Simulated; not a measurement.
Level of theory: DFT PBE, scalar-relativistic, plane waves, PAW. Settings: cutoff 420 eV, Γ-centred meshes spaced at most about 0.3 Å⁻¹, and about 0.25 Å⁻¹ or finer for metals (2π included), Gaussian smearing. No spin polarisation.

These are static total energies at zero pressure.

Question: Order these relaxed structures of Mg3CdSe4 by energy, lowest first, with the energy over the lowest of them.
A.

```xyz
8
Lattice="-3.0219 3.0219 6.0417 3.0219 -3.0219 6.0417 3.0219 3.0219 -6.0417" Properties=species:S:1:pos:R:3 pbc="T T T"
Mg    0.0000    3.0219    3.0209
Mg    3.0219    0.0000    3.0209
Mg    0.0000    0.0000    6.0417
Cd    0.0000    0.0000    0.0000
Se    1.5494    1.5494   -1.5454
Se    1.4726    1.4726    4.4963
Se   -1.4726    1.4726    7.5872
Se    1.4726   -1.4726    7.5872
```

B.

```xyz
8
Lattice="5.5805 0.0000 0.0000 0.0000 5.5805 0.0000 0.0000 0.0000 5.5805" Properties=species:S:1:pos:R:3 pbc="T T T"
Mg    2.7903    0.0000    0.0000
Mg    0.0000    0.0000    2.7903
Mg    0.0000    2.7903    0.0000
Cd    2.7903    2.7903    2.7903
Se    0.0000    2.7903    2.7903
Se    2.7903    2.7903    0.0000
Se    0.0000    0.0000    0.0000
Se    2.7903    0.0000    2.7903
```

Answer: A (0 meV/atom), B (62 meV/atom). Forms: A I-42m; B Pm-3m. Counting Se atoms around Cd and Mg (those within 1.25 times the shortest such distance or 1.15 times the sum of covalent radii, 1.27 where that leaves under three): A has Mg 4, Cd 4; B has Mg 6, Cd 6. Both come from invented guesses.

Cells relaxed within their symmetry can be saddle points. Some structure types and database cells were kept out of the candidates from the start, so a known form may be missing.
